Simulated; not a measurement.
# LaN: the cell at several levels of theory, part 2 of 3

The system is a free-standing honeycomb monolayer of LaN, a generated structure that needn't be the ground state.

Plane waves. The steps go on from the part before.

## (3) Relaxation with r2SCAN

Start: the result of step 2.

input.yaml

```yaml
crystal:
  lattice:
    - [4.0370089921, 0.0, 0.0]
    - [-2.018504496, 3.4961523425, 0.0]
    - [0.0, 0.0, 24.6]
  atoms:
    - { symbol: La, position: [0.3333333333, 0.6666666667, 0.3332110155] }
    - { symbol: "N", position: [0.6666666667, 0.3333333333, 0.3334556512] }
  periodic: [true, true, false]
kpoints:
  mp_grid: { grid: [6, 6, 1] }
hamiltonian:
  xc: r2scan
scf:
  occupations: { method: fermi_dirac, width: 0.02 }
relax:
  f_tol: 0.005
  cell: {}
output:
  write_density: true
  write_potential: true
  elf: true
  volumetric_format: npy
```

The program printed (excerpt; [...] marks lines left out):

```text
[...]
Pseudopotentials: kind: paw
Pseudopotential: La, paw, valence charge 11, recommended cutoff 500 eV (meta_gga), La.paw
Pseudopotential: N, paw, valence charge 5, recommended cutoff 500 eV (meta_gga), N.paw
Functional definition: r2SCAN
[...]
Crystal: 2 atoms, lattice volume = 347.204 Å³
Basis set: ecut = 500 eV, 8855 PW (Γ), exchange–correlation on 120×120×720 points (64 copies of the dense FFT grid, shifted against one another)
Bands: 12, of which v1, the nominal top of the filled ones, is band 8 counted from 1 (7 counted from 0)
[...]
WARN: The output density's exchange-correlation potential varies sharply where the density is thin. Do not read a vacuum level from v_tot or v_xc, or from such a field of the output density. On a cell that repeats whose density bears no net charge and no dipole along the vacuum's axis use [...]
--- Relaxed structure (2 steps of the walk, 2 accepted, 1 SCFs on fresh bases) ---
  F+E_penalty+E_count = -6651.06038799 eV   max|allowed force component| = 1.020e-3 eV/Å   (the final SCF, on the basis selected at the relaxed cell)
  cell:  # Å, volume = 347.6326 Å³
    - [4.0394979189675775, -2.8885386986832244e-11, 4.113572812615406e-93]
    - [-2.0197489594587736, 3.498307816374739, -8.227145637660077e-93]
    - [2.5066550851534442e-92, -4.341653973353963e-92, 24.6]
  atoms:
    - { symbol: La, position: [0.3333333333333333, 0.6666666666666666, 0.3332256185605043] }
    - { symbol: N, position: [0.6666666666666665, 0.33333333333333326, 0.3334410481394957] }
```

It took 6 s on 1 × NVIDIA H100 80GB HBM3 with 2 threads of AMD EPYC 7R13 (Zen 3), shared host; peak host memory 1.7 GiB.

The steps:

```csv
step,energy change (meV/atom),largest force (eV/Å),area (Å²/atom)
1,0.0,0.0009,7.057
2,0.0,0.0010,7.066
3,0.0,0.0010,7.066
```

The table lists every geometry solved, with passes on a fresh basis, whose energies don't compare exactly with the rows above.

|  | before | after | change |
| --- | --- | --- | --- |
| a (Å) | 4.037 | 4.039 | +0.06 % |
| area (Å²/atom) | 7.057 | 7.066 | +0.12 % |
| shortest distance (Å) | 2.331 | 2.332 | +0.06 % |
| thickness (Å) | 0.006 | 0.005 | -0.001 Å |

Density in a lattice plane of the grid's cell (edges 4.04 and 4.04 Å, at 0.333 of the third edge), which holds La and N.

Ten even steps from ' ' (0.03 e/Å³) to '@' (3.61 e/Å³):
```
                ....::::::......                
            ....::--------::::..                
          ..::----======----::....              
      ....::--==============--::..              
      ..--========--========--..                
    ..::--====--------====--::..                
  ..::--====--------====----....                
....::--====--------==----::..................  
..::::--============----::........::::::::......
..::::--==========--::::......::--======--::....
....::------------::......::--++**####**==--....
......::::::::::........::--++%%@@@@@@##==::....
    ............    ....--++%%@@@@@@@@**==::..  
                    ..::==##@@@@@@@@##==::..    
                    ..::==##%%@@%%##==::..      
                    ..::==++****++==::..        
                    ..::----==--::::..          
                    ....::::::......            
                    ............                
                  ..............                
```
Columns run along the first of these edges and rows up along the second, over one cell in 24 and 20 even steps from the bottom left corner. Atoms in the plane (fractional): La at (0.33, 0.67), N at (0.67, 0.33).

ELF in the same plane.

Ten even steps from '0' (0.02) to '9' (0.87):
```
000001235566665432100000
000124688888888763100000
001368999878899974100000
013689987557899973101111
125899852125899852112321
137998510015898631245532
247885200036886323577642
257874101357864346888753
357876545677644579999863
357888888875446899999863
357999998754478987889863
247899986435788743689863
235787643357997302589863
123444222479985214799852
111111124789986568998742
000001246899998899998631
000001357889999999876421
000012345667777776543210
000001122334444332211100
000000112233333221100000
```
Columns run along the first of these edges and rows up along the second, over one cell in 24 and 20 even steps from the bottom left corner. Atoms in the plane (fractional): La at (0.33, 0.67), N at (0.67, 0.33).

Both are smooth fields of the valence electrons: close to the nuclei they are not physical.

The highest ELF values outside the cores: 0.86 beside N, off the lines to its neighbours, 0.7 Å from N; 0.82 in the shell around N, 0.7 Å from N.

## (4) Relaxing with PBEsol

Start: the result of step 2.

input.yaml: that of step 3 with these lines changed.

```diff
@@ -12,3 +12,3 @@
 hamiltonian:
-  xc: r2scan
+  xc: pbesol
 scf:
@@ -18,6 +18 @@
   cell: {}
-output:
-  write_density: true
-  write_potential: true
-  elf: true
-  volumetric_format: npy
```

The program printed (excerpt; [...] marks lines left out):

```text
[...]
[... 3 set-up lines as earlier in the session ...]
Functional definition: PBEsol
[...]
Crystal: 2 atoms, lattice volume = 347.204 Å³
Basis set: ecut = 420 eV, 6815 PW (Γ), exchange–correlation on 54×54×360 points (8 copies of the dense FFT grid, shifted against one another)
[...]
  cell:  # Å, volume = 339.4557 Å³
    - [3.9917074893710676, -2.8543650704230528e-11, -1.1142041794948393e-91]
    - [-1.9958537446608147, 3.4569200902862187, 2.228408276633489e-91]
    - [-6.789537221426304e-91, 1.1759822848101177e-90, 24.6]
  atoms:
    - { symbol: La, position: [0.3333333333333333, 0.6666666666666666, 0.33084369772585864] }
    - { symbol: N, position: [0.6666666666666665, 0.3333333333333332, 0.33582296897414127] }
```

Wall time 35 s (1 × NVIDIA H100 80GB HBM3 with 2 threads of AMD EPYC 7R13 (Zen 3), shared host); peak host memory 1.3 GiB.

The path of the relaxation:

```csv
step,energy change (meV/atom),largest force (eV/Å),area (Å²/atom)
1,0.0,0.0019,7.057
2,-4.5,0.0022,6.910
3,-4.6,0.0018,6.935
4,-4.6,0.0022,6.935
5,-4.6,0.0026,6.935
6,-4.6,0.0051,6.934
7,-4.7,0.0093,6.934
8,-5.2,0.0106,6.911
9*,72.1,1.1536,6.802
10,-5.3,0.0106,6.892
11,-5.3,0.0000,6.900
12,-4.7,0.0000,6.900
```

A star marks a trial step that the optimiser took back.

The table lists every geometry solved, with passes on a fresh basis, whose energies don't compare exactly with the rows above.

|  | before | after | change |
| --- | --- | --- | --- |
| a (Å) | 4.037 | 3.992 | -1.12 % |
| area (Å²/atom) | 7.057 | 6.900 | -2.23 % |
| shortest distance (Å) | 2.331 | 2.308 | -0.98 % |
| thickness (Å) | 0.006 | 0.122 | +0.116 Å |

(Continued in part 3 of 3.)
